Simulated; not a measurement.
**Sc started on a Be site and Sc started on a Be site, 8.38 Å apart on the ideal sites in zincblende BeS, 64 atoms, charge 0**

All numbers come from an electronic-structure code (PAW, plane waves, no spin–orbit coupling) at the single k point (¼, ¼, ¼) without its symmetry partners. The atoms were relaxed with PBEsol in a fixed cell; other functionals are single points on those atoms unless said otherwise. The valence top and gap of the host come from its small cell on a dense mesh, with the band extrema sought between the mesh points, lined up by the mean potential, PBEsol gap 2.91 eV, r²SCAN gap 3.55 eV.

Cell: a = 9.676 Å, b = 9.676 Å, c = 9.676 Å, α = 90.00°, β = 90.00°, γ = 90.00°.

Nearest atoms after relaxation, from the placed atom (for vacancies from the middle of the vacant sites): S at 2.37 Å, S at 2.38 Å, S at 2.40 Å, S at 2.40 Å, Be at 3.41 Å, Be at 3.41 Å, Be at 3.42 Å, Be at 3.42 Å.

Chemical potentials μ are those of reference phases of the elements at zero temperature by the same functional (the usual solids, diamond for C, grey Sn, and the molecules H2, N2, O2, F2, Cl2, Br2 and S8).

| functional | E(defect) − E(host) − Σ nμ + q·E_VBM (eV) | monopole (eV) | alignment (eV) | formation energy at E_F = VBM (eV) | moment (μB) | wall time, shared host |
| --- | --- | --- | --- | --- | --- | --- |
| PBEsol | 2.61 | 0.00 | 0.00 | 2.61 | 0 (no spin) | 50 s on 7 threads of Neoverse-V2 (relaxation) |

Problem. Estimate the formation energy and moment that r²SCAN gives on these atoms.

Solution. 3.22 eV at E_F = VBM, moment 0 (no spin).

r²SCAN one-electron levels near the gap (the ten most localised at most), from the host's valence top:

| level (eV) | spin | filling | atoms sharing it | element of the atom with most weight |
| --- | --- | --- | --- | --- |
| -0.29 | both | 2.00 | 29.0 | spread |
| -0.01 | both | 2.00 | 47.9 | spread |
| 0.00 | both | 2.00 | 47.4 | spread |
| 3.78 | both | 2.00 | 12.2 | Sc |

The runs had no spin polarisation though PBEsol leaves holes or close levels at the Fermi level; a state of higher spin may be lower.

All elements are taken at their own reference at once; growth conditions shift these energies, within the limits that competing phases set.

One k point and a cell of this size can leave errors of several tenths of an eV in such numbers.
